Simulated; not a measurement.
# OH on Pb(111): change of the work function, part 2 of 5

Aim: the work function of Pb(111) at several coverages of OH (fcc site), and the dipole that each adsorbate carries.

Plane-wave DFT, PBE-D3(BJ), built-in PAW.

So far, work function, upper face (eV): step 2 (the clean slab) 3.77.

**3. Adsorbate added, k-mesh 5×5×1, coverage 0.25 ML**

System of this step: OH/Pb(111). The cell holds 18 atoms: 16 Pb, 1 O and 1 H. Its edges and angles: a = 7.000 Å, b = 7.000 Å, c = 28.151 Å, α = 90.0°, β = 90.0°, γ = 60.0°. Vacuum lies along c.

The clean slab as it ended is repeated in the plane and the adsorbate is set on one face; the cell's size fixes the coverage, and the k-mesh shrinks with it to keep the sampling density about even. Adsorbate and upper layers relax, since the dipole depends on the height.

Input file input.yaml:

```yaml
crystal:
  lattice:
    - [7.0003571338, 1.0e-10, 0.0]
    - [3.5001785668, 6.0624871134, 0.0]
    - [0.0, 0.0, 28.1511403637]
  atoms:
    - { symbol: Pb, position: [0.0, 0.0, 0.3197028569] }
    - { symbol: Pb, position: [0.1666666667, 0.1666666667, 0.4212221487] }
    - { symbol: Pb, position: [0.3333333333, 0.3333333333, 0.5242585774] }
    - { symbol: Pb, position: [0.0, 0.0, 0.6227215079] }
    - { symbol: Pb, position: [0.0, 0.5, 0.3197028569] }
    - { symbol: Pb, position: [0.1666666667, 0.6666666667, 0.4212221487] }
    - { symbol: Pb, position: [0.3333333333, 0.8333333333, 0.5242585774] }
    - { symbol: Pb, position: [0.0, 0.5, 0.6227215079] }
    - { symbol: Pb, position: [0.5, 0.0, 0.3197028569] }
    - { symbol: Pb, position: [0.6666666667, 0.1666666667, 0.4212221487] }
    - { symbol: Pb, position: [0.8333333333, 0.3333333333, 0.5242585774] }
    - { symbol: Pb, position: [0.5, 0.0, 0.6227215079] }
    - { symbol: Pb, position: [0.5, 0.5, 0.3197028569] }
    - { symbol: Pb, position: [0.6666666667, 0.6666666667, 0.4212221487] }
    - { symbol: Pb, position: [0.8333333333, 0.8333333333, 0.5242585774] }
    - { symbol: Pb, position: [0.5, 0.5, 0.6227215079] }
    - { symbol: O, position: [0.1666666667, 0.1666666667, 0.6454850542] }
    - { symbol: H, position: [0.1666666667, 0.1666666667, 0.6802971431] }
kpoints:
  mp_grid: { grid: [5, 5, 1] }
hamiltonian:
  xc: pbe
  dispersion: d3bj
scf:
  occupations: { method: fermi_dirac, width: 0.1 }
  convergence: { dr2_threshold: 1.0e-08 }
efield:
  axis: 3
  dipole_correction: true
  ramp_position: 0.97
  ramp_width: 0.06
relax:
  f_tol: 0.02
  max_steps: 60
  constraints: [{ sites: [0, 1, 4, 5, 8, 9, 12, 13] }]
output:
  bader: true
  dos: { projected: true, e_range: [-8, 4] }
  write_potential: true
  write_density: true
  volumetric_format: npy
  elf: true
```

Launch:

```console
> dft run input.yaml --threads 4 --pin off --max-ram 12288MiB --backend cpu --events-out ev --progress --plain --runs-dir out
```

Numbers of over 12 decimals in the logs are rounded to 6 here.

What it wrote:

```text
[...]
Crystal: 18 atoms, lattice volume = 1194.722 Å³
Basis set: ecut = 420 eV, 23357 PW (Γ), exchange–correlation on 96×96×384 points (8 copies of the dense FFT grid, shifted against one another)
Bands: 139, of which v1, the nominal top of the filled ones, is band 116 counted from 1 (115 counted from 0)
Symmetry: 6 space group operations
[...]
k-points: 5 of 25 (time reversal used)
[...]
SCF iter   1: F=—  HF=-191087.556016 eV  |F-HF|=—  |Δ(HF+E_count)|=         —  Δρ=1.36e-3  dr2=2.14e-1  ethr=1.77e-3  p=0.171 e·Å  D=2.59e-2 V/Å  ΔV_dip=-0.73 eV  dr2_dipole=9.79e-2  V_vac-E_F(+/−)=2.98/3.71 eV  ⟨swp⟩=9.0  Hψ=3429  notcnv=0  defer=2
[...]
SCF iter   8: F=-191087.557331 eV  HF=-191087.557331 eV  |F-HF|=7.28e-9  |Δ(HF+E_count)|=   5.28e-8  Δρ=5.24e-7  dr2=7.40e-9  ethr=4.33e-12  p=0.159 e·Å  D=2.41e-2 V/Å  ΔV_dip=-0.68 eV  dr2_dipole=1.90e-9  V_vac-E_F(+/−)=3.04/3.72 eV  ⟨swp⟩=17.0  Hψ=5999  notcnv=0
SCF 1 converged in 8 iterations: F = -191087.557331 eV  dr2 = 7.40e-9
[...]
relax step   1: F+E_penalty+E_count = -191087.55733135 eV  Δ(F+E_penalty+E_count) = +0.000e0 eV  max|allowed force component| = 3.723e0 eV/Å  Δτ_max = 0.0000 Å  (8 SCF iters, accepted)
[...]
SCF iter   9: F=-191088.896605 eV  HF=-191088.896605 eV  |F-HF|=9.60e-10  |Δ(HF+E_count)|=   8.74e-8  Δρ=3.01e-7  dr2=1.60e-9  ethr=4.33e-12  p=0.135 e·Å  D=2.05e-2 V/Å  ΔV_dip=-0.58 eV  dr2_dipole=1.25e-10  V_vac-E_F(+/−)=3.15/3.73 eV  ⟨swp⟩=15.2  Hψ=5089  notcnv=0
SCF 2 converged in 9 iterations: F = -191088.896605 eV  dr2 = 1.60e-9
[...]
relax step   2: F+E_penalty+E_count = -191088.89660496 eV  Δ(F+E_penalty+E_count) = -1.339e0 eV  max|allowed force component| = 1.119e0 eV/Å  Δτ_max = 0.1950 Å  (9 SCF iters, accepted)
SCF iter   1: F=—  HF=-191089.271582 eV  |F-HF|=—  |Δ(HF+E_count)|=         —  Δρ=8.00e-3  dr2=4.73e-1  ethr=2.77e-3  p=0.135 e·Å  D=2.05e-2 V/Å  ΔV_dip=-0.58 eV  dr2_dipole=6.90e-2  V_vac-E_F(+/−)=3.18/3.76 eV  ⟨swp⟩=4.2  Hψ=1935  notcnv=0  defer=6
[...]
SCF iter   9: F=-191089.169749 eV  HF=-191089.169749 eV  |F-HF|=4.63e-9  |Δ(HF+E_count)|=   1.77e-8  Δρ=2.11e-7  dr2=4.97e-10  ethr=4.33e-12  p=0.126 e·Å  D=1.90e-2 V/Å  ΔV_dip=-0.54 eV  dr2_dipole=1.34e-12  V_vac-E_F(+/−)=3.21/3.74 eV  ⟨swp⟩=15.6  Hψ=5009  notcnv=0
SCF 3 converged in 9 iterations: F = -191089.169749 eV  dr2 = 4.97e-10
[...]
relax step   3: F+E_penalty+E_count = -191089.16974907 eV  Δ(F+E_penalty+E_count) = -2.731e-1 eV  max|allowed force component| = 4.991e-1 eV/Å  Δτ_max = 0.1949 Å  (9 SCF iters, accepted)
[...]
relax step   4: F+E_penalty+E_count = -191089.33373620 eV  Δ(F+E_penalty+E_count) = -1.640e-1 eV  max|allowed force component| = 2.890e-1 eV/Å  Δτ_max = 0.1982 Å  (8 SCF iters, accepted)
[...]
relax step   5: F+E_penalty+E_count = -191089.39978183 eV  Δ(F+E_penalty+E_count) = -6.605e-2 eV  max|allowed force component| = 2.634e-1 eV/Å  Δτ_max = 0.2000 Å  (8 SCF iters, accepted)
[...]
relax step   6: F+E_penalty+E_count = -191089.41884713 eV  Δ(F+E_penalty+E_count) = -1.907e-2 eV  max|allowed force component| = 2.081e-1 eV/Å  Δτ_max = 0.1800 Å  (8 SCF iters, accepted)
SCF iter   1: F=—  HF=-191089.419435 eV  |F-HF|=—  |Δ(HF+E_count)|=         —  Δρ=2.06e-4  dr2=6.93e-4  ethr=6.87e-6  p=0.090 e·Å  D=1.36e-2 V/Å  ΔV_dip=-0.38 eV  dr2_dipole=2.19e-4  V_vac-E_F(+/−)=3.37/3.75 eV  ⟨swp⟩=3.0  Hψ=1524  notcnv=0  defer=16
[...]
SCF iter   6: F=-191089.419623 eV  HF=-191089.419623 eV  |F-HF|=6.40e-9  |Δ(HF+E_count)|=   5.90e-8  Δρ=5.05e-7  dr2=4.64e-9  ethr=4.33e-12  p=0.088 e·Å  D=1.33e-2 V/Å  ΔV_dip=-0.37 eV  dr2_dipole=1.60e-10  V_vac-E_F(+/−)=3.38/3.75 eV  ⟨swp⟩=13.6  Hψ=5357  notcnv=0
SCF 7 converged in 6 iterations: F = -191089.419623 eV  dr2 = 4.64e-9
relax step   7: F+E_penalty+E_count = -191089.41962261 eV  Δ(F+E_penalty+E_count) = -7.755e-4 eV  max|allowed force component| = 1.473e-2 eV/Å  Δτ_max = 0.0102 Å  (6 SCF iters, accepted)
NSCF: frozen V_eff on 5 k-points
[...]
WARN: The output density's exchange-correlation potential varies sharply where the density is thin. Do not read a vacuum level from v_tot or v_xc, or from such a field of the output density. On a cell that repeats whose density bears no net charge and no dipole along the vacuum's axis use v_es (v_loc + v_h of the components); under efield.dipole_correction with no amplitude use v_es + v_field, which holds any externa [...]
SCF converged after 6 iterations
Free energy (F): -191089.419623 eV
[...]
Internal energy: -191089.143825 eV  (E = F + TS)
E sigma→0 (E₀):  -191089.281724 eV
Entropy (-TS):   -0.275797 eV (-15.322 meV/atom)
Fermi energy:    2.423932 eV
Dipole field:    D = 0.013273 V/Å  (p = 0.087637 e·Å, saw-weighted, corrected)
Work function:   Φ+ = 3.3798 eV   Φ− = 3.7535 eV
[...]
--- Forces (eV/Å), atoms counted from 1 ---
  atom   1  Pb     0.04012793     0.02316787     0.14535396
  atom   2  Pb    -0.00000000    -0.00000000    -0.15144910
  atom   3  Pb    -0.00343513    -0.00198327    -0.00466582
  atom   4  Pb     0.00182768     0.00105521     0.00880020
  atom   5  Pb     0.00000000    -0.04633574     0.14535396
  atom   6  Pb     0.05991728    -0.03459326    -0.13258064
  atom   7  Pb    -0.00000000     0.00396655    -0.00466582
  atom   8  Pb     0.00000000    -0.00211042     0.00880020
  atom   9  Pb    -0.04012793     0.02316787     0.14535396
  atom  10  Pb    -0.00000000     0.06918652    -0.13258064
  atom  11  Pb     0.00343513    -0.00198327    -0.00466582
  atom  12  Pb    -0.00182768     0.00105521     0.00880020
  atom  13  Pb    -0.00000000     0.00000000     0.11730678
  atom  14  Pb    -0.05991728    -0.03459326    -0.13258064
  atom  15  Pb     0.00000000     0.00000000    -0.00596475
  atom  16  Pb     0.00000000     0.00000000     0.00273626
  atom  17  O      0.00000000     0.00000000     0.00139145
  atom  18  H      0.00000000     0.00000000    -0.01473200
  max |Σ_I F_I| component: 1.17e-5 eV/Å
--- Band table (eV; the first three rows and the last of 5) ---
  k-point 0: bands = [... 112 lower, 0.6461, 1.3010, 3.1462, 3.3317, 3.3317, 3.4291, 3.7799, 3.7884, ... 19 higher]
  k-point 1: bands = [... 112 lower, 1.2025, 1.7752, 2.2263, 2.8498, 2.8756, 3.5522, 3.7517, 3.7532, ... 19 higher]
  k-point 2: bands = [... 112 lower, 1.7889, 1.9670, 2.0597, 2.4381, 2.8394, 2.9316, 3.0659, 3.2548, ... 19 higher]
  k-point 4: bands = [... 112 lower, 1.8944, 1.9934, 2.4000, 2.4234, 2.4754, 2.6854, 2.8469, 3.0229, ... 19 higher]
--- Relaxed structure (7 steps of the walk, 7 accepted, 0 SCFs on fresh bases) ---
  F+E_penalty+E_count = -191089.41962261 eV   max|allowed force component| = 1.473e-2 eV/Å
  atoms:
    - { symbol: Pb, position: [-3.0839528465400105e-18, -3.08395284654001e-18, 0.3197028569] }
    - { symbol: Pb, position: [0.166667, 0.166667, 0.421222] }
    - { symbol: Pb, position: [0.333917, 0.333917, 0.524743] }
    - { symbol: Pb, position: [-0.00433715, -0.00433715, 0.623742] }
    - { symbol: Pb, position: [0.0, 0.5, 0.3197028569] }
    - { symbol: Pb, position: [0.166667, 0.666667, 0.421222] }
    - { symbol: Pb, position: [0.333917, 0.832165, 0.524743] }
    - { symbol: Pb, position: [-0.00433715, 0.508674, 0.623742] }
    - { symbol: Pb, position: [0.5, -3.0839528465400098e-18, 0.3197028569] }
    - { symbol: Pb, position: [0.666667, 0.166667, 0.421222] }
    - { symbol: Pb, position: [0.832165, 0.333917, 0.524743] }
    - { symbol: Pb, position: [0.508674, -0.00433715, 0.623742] }
    - { symbol: Pb, position: [0.500000, 0.500000, 0.3197028569] }
    - { symbol: Pb, position: [0.666667, 0.666667, 0.421222] }
    - { symbol: Pb, position: [0.833333, 0.833333, 0.519919] }
    - { symbol: Pb, position: [0.500000, 0.500000, 0.622679] }
    - { symbol: O, position: [0.166667, 0.166667, 0.675971] }
    - { symbol: H, position: [0.166667, 0.166667, 0.710634] }
--- Bader charges: 18 sites ---
  site symbol  charge [e]  shift [e]
     0     Pb      0.0037     0.0000
     1     Pb     -0.0084     0.0000
     2     Pb     -0.0027     0.0000
     3     Pb      0.2547     0.0000
     4     Pb      0.0037     0.0000
     5     Pb      0.0101     0.0000
     6     Pb     -0.0027     0.0000
     7     Pb      0.2547     0.0000
     8     Pb      0.0037     0.0000
     9     Pb      0.0101     0.0000
    10     Pb     -0.0027     0.0000
    11     Pb      0.2547     0.0000
    12     Pb     -0.0057     0.0000
    13     Pb      0.0101     0.0000
    14     Pb     -0.0809     0.0000
    15     Pb     -0.0321     0.0000
    16      O     -1.1929     0.0013
    17      H      0.5227     0.0012
  estimated error of the sums over rays = 2.0e-4 e
```

Wall time 3.4 min (4 threads of Arm Neoverse V2, shared host); peak memory 3.5 GiB.

This run has no spin polarisation although its electron count is odd.

Step by step:

```csv
step,energy less that of the first step (eV),largest force component (eV/Å)
1,0.0000,3.7233
2,-1.3393,1.1193
3,-1.6124,0.4991
4,-1.7764,0.2890
5,-1.8425,0.2634
6,-1.8615,0.2081
7,-1.8623,0.0147
```

The run keeps the 6 symmetry operations that it works with, so distortions that break them were not tested.

The atoms that moved most (Å):

```csv
atom,dx,dy,dz,length
O17,0.000,0.000,0.858,0.858
H18,0.000,0.000,0.854,0.854
Pb15,0.000,0.000,-0.122,0.122
Pb12,0.046,-0.026,0.029,0.060
Pb8,0.000,0.053,0.029,0.060
Pb4,-0.046,-0.026,0.029,0.060
Pb11,-0.006,0.004,0.014,0.015
Pb3,0.006,0.004,0.014,0.015
```

Final coordinates:

```xyz
18
Lattice="7.0004 0.0000 0.0000 3.5002 6.0625 0.0000 0.0000 0.0000 28.1511" Properties=species:S:1:pos:R:3
Pb    0.0000    0.0000    9.0000
Pb    1.7501    1.0104   11.8579
Pb    3.5063    2.0244   14.7721
Pb   -0.0455   -0.0263   17.5591
Pb    1.7501    3.0312    9.0000
Pb    3.5002    4.0417   11.8579
Pb    5.2503    5.0450   14.7721
Pb    1.7501    3.0838   17.5591
Pb    3.5002    0.0000    9.0000
Pb    5.2503    1.0104   11.8579
Pb    6.9942    2.0244   14.7721
Pb    3.5457   -0.0263   17.5591
Pb    5.2503    3.0312    9.0000
Pb    7.0004    4.0417   11.8579
Pb    8.7504    5.0521   14.6363
Pb    5.2503    3.0312   17.5291
O     1.7501    1.0104   19.0294
H     1.7501    1.0104   20.0051
```

Numbers from this step:

```yaml
energy_at_zero_smearing: -191089.2817 eV
work_function_upper_face: 3.380 eV
work_function_lower_face: 3.753 eV
dipole_along_the_normal: 0.08764 e·Å
step_between_the_vacuum_levels: -0.3737 eV
```

Running mean over 2.858 Å of the planar mean; the ramp of the sawtooth is left out. The electron's electrostatic potential energy less the Fermi level by z:

```csv
z (Å),electron's electrostatic potential energy less the Fermi level (eV)
4,3.75
5,3.74
6,3.60
7,1.92
8,-3.20
9,-5.38
10,-5.49
11,-5.51
12,-5.50
13,-5.41
14,-5.43
15,-5.55
16,-5.79
17,-5.68
18,-5.44
19,-1.48
20,2.45
21,3.23
22,3.37
23,3.38
24,3.38
25,3.38
```

The density of states has structure finer than the step of the table below, so its rows give means over 0.5 eV, whole bins alone (the curve runs from -8 to 1.98 eV). Peaks (eV: height): -7.43: 24.2, -7.31: 23.4, -6.83: 48.7, -3.82: 41.8, -2.14: 23.7, 1.68: 23.6, 1.83: 48.7.

Density of states against energy, zero at the Fermi level; means over each step:

energy (eV), density of states (states/eV a cell) and a bar:
```
     -7.5       10.8 ########################
     -7.0       10.6 ########################
     -6.5        2.6 ######
     -6.0        1.4 ###
     -5.5        0.0 
     -5.0        0.0 
     -4.5        0.0 
     -4.0        5.3 ############
     -3.5        5.0 ###########
     -3.0        4.8 ###########
     -2.5       11.6 ##########################
     -2.0       13.4 ##############################
     -1.5       10.1 #######################
     -1.0        7.9 ##################
     -0.5        9.3 #####################
      0.0        7.3 ################
      0.5        9.2 #####################
      1.0       11.1 #########################
      1.5       12.8 #############################
```

Projected DOS per atom over height of the atomic layer and energy from the Fermi level. Layers: Pb4 Pb4 Pb4 Pb4 O H from below.

Values in states/eV, 22 rows by 6 columns, each cell a mean:
```
0.9 0.8 0.8 0.9 0.2 0.0
0.8 0.7 0.7 0.7 0.1 0.0
0.8 0.4 0.5 0.6 0.1 0.0
0.7 0.5 0.4 0.6 0.1 0.0
0.5 0.4 0.4 0.5 0.1 0.0
0.6 0.4 0.5 0.5 0.2 0.0
0.6 0.4 0.4 0.6 0.2 0.0
0.6 0.6 0.6 0.5 0.2 0.0
0.8 0.7 0.7 0.6 0.3 0.0
0.7 0.9 0.9 0.5 0.5 0.0
0.4 0.6 0.5 0.3 0.4 0.0
0.2 0.3 0.2 0.1 0.9 0.0
0.0 0.1 0.2 0.5 4.7 0.0
0.0 0.0 0.0 0.0 0.2 0.0
0.0 0.0 0.0 0.0 0.0 0.0
0.0 0.0 0.0 0.0 0.0 0.0
0.0 0.0 0.0 0.0 0.0 0.0
0.0 0.0 0.0 0.0 0.0 0.0
0.0 0.0 0.1 0.4 1.7 0.3
0.7 0.7 0.6 0.3 0.2 0.0
0.8 0.6 0.6 0.6 0.5 0.1
0.7 0.7 0.6 0.7 0.4 0.0
```
Columns: height of the atomic layer (Å) from 9 to 20.0 (not evenly spaced); rows upwards: energy from the Fermi level (eV) from -7.96 to 1.95.

Electrostatic potential energy in the ca plane at fractional y = 0.167, with atoms of Pb and O and H within 0.2 Å of it. With pseudopotentials it is smooth inside the atoms' cores, unlike the true potential.

Values in eV, 10 rows by 16 columns, each cell a mean:
```
  4   3   3   3  -9  -1   1  -8   2   6   6   6   6   6   6   6
  3  -5  -1   3  -4   1   2  -3   3   6   6   6   6   6   6   6
 -3 -33 -22   3   3   4   5   3   5   6   6   6   6   6   6   6
 -5 -31 -26   3   4   5   5   4   5   6   6   6   6   6   6   6
  2 -18  -9   3   0   3   3   0   4   6   6   6   6   6   6   6
  4   3   3   3  -9  -1   1  -8   2   6   6   6   6   6   6   6
  3  -5  -1   3  -3   1   2  -2   3   6   5   6   6   6   6   6
 -3 -33 -22   3   3   4   5   3 -11 -14   0   5   6   6   6   6
 -5 -31 -26   3   4   5   5   4 -19 -28  -5   5   6   6   6   6
  2 -18  -9   3   0   3   4   1   2   3   5   6   6   6   6   6
```
Columns run along c (16.0 Å, from fractional 0.37 to 0.93 of the cell; values clipped at the 3rd and 97th percentile), rows up along a (7.0 Å). Atoms in or near the plane, at fractional coordinates: Pb at (0.42, 0.17), Pb at (0.42, 0.67), O at (0.68, 0.17), H at (0.71, 0.17).

Valence density in the ca plane at fractional y = 0.167, with atoms of Pb and O and H within 0.2 Å of it. It is the smooth field of the valence electrons, not physical close to the nuclei.

Ten steps, logarithmic in the rise over the least value, from '0' (0.00 × 1e0 e/Å³) to '9' (9.14 × 1e0 e/Å³), each cell a mean:
```
22211112343221223332110000000000000000000000
11111112344321233432100000000000000000000000
22221112333221223332100000000000000000000000
45432112222211122221100000000000000000000000
77753111111111111211000000000000000000000000
89964211111110111111000000000000000000000000
89974211111110111111000000000000000000000000
78753211111111111111000000000000000000000000
45532111222111122221100000000000000000000000
23221112333211223332100000000000000000000000
11111112344321233432100000000000000000000000
22211112343221223332110000000000000000000000
33321112233211122222221100000000000000000000
56642111222111111223454310000000000000000000
89863211111111111125787531000000000000000000
99974211111110011126898652000000000000000000
89864211111111111125787542000000000000000000
67643111122111111123554320000000000000000000
34322112232211122222222100000000000000000000
```
Columns run along c (16.0 Å, from fractional 0.41 to 0.98 of the cell), rows up along a (7.0 Å). Atoms in or near the plane, at fractional coordinates: Pb at (0.42, 0.17), Pb at (0.42, 0.67), O at (0.68, 0.17), H at (0.71, 0.17).

ELF in the ca plane at fractional y = 0.167, with atoms of Pb and O and H within 0.2 Å of it. It is the smooth field of the valence electrons, not physical close to the nuclei.

Ten even steps from '0' (0.00) to '9' (0.98), each cell a mean:
```
22221123333322333332111000000000000000000000
22211123343322333433200000000000000000000000
33322123333322233333210000000000000000000000
34433222333221223333210000000000000000000000
32243212222211122332210000000000000000000000
10033321111111112222110000000000000000000000
00034321111111112222110000000000000000000000
21243212222211122222210000000000000000000000
44433222333221223333210000000000000000000000
33332123333322233333210000000000000000000000
22211123343322333433210000000000000000000000
22221123333322333332111000000000000000000000
33332123333322233211343211000000000000000000
33343212222221222114776554200000000000000000
10133311221111111026877898510000000000000000
00034321111111110037637999620000000000000000
10133321121111110027867898510000000000000000
33343212222211221114786554200000000000000000
33332123333322233211354211000000000000000000
```
Columns run along c (16.0 Å, from fractional 0.41 to 0.98 of the cell), rows up along a (7.0 Å). Atoms in or near the plane, at fractional coordinates: Pb at (0.42, 0.17), Pb at (0.42, 0.67), O at (0.68, 0.17), H at (0.71, 0.17).

The relaxation took 7 steps and lowered the energy by 1.9 eV; the largest force on the free atoms ends at 0.015 eV/Å.

By hand: a sheet of dipoles makes a step −p/(ε₀A) in the electron's potential. With e/ε₀ = 180.95 V·Å, p = 0.08764 e·Å and A = 42.44 Å², that is −180.95 × (0.08764) / 42.44 = -0.374 eV, and the two vacuum levels of the run differ by -0.374 eV.

The covered face has 3.38 eV, -0.39 eV against the clean one; the bare back face has moved by -0.01 eV, a measure of how thin the slab is.

(Continued in part 3 of 5.)

[Logs are printed without paths, hosts, clocks, repeated set-up lines and the standing remarks that a program may print on its own settings, such as how far it seeks lower states.]

[Hosts, paths, dates, database ids (printed as entryN), source tags and the programs' standing remarks are cut or masked in the printed files.]

[Maps of the electrostatic potential energy from the program leave out the sawtooth potential of an applied field or a dipole correction, so their vacuum need not be flat; planar profiles and work functions include it.]

[The density of states shown here was stored with 400 of the rows of the run's finer table, so its peaks can read low, often by over a quarter, or be missed, and its means over a window can be off by a tenth or more.]
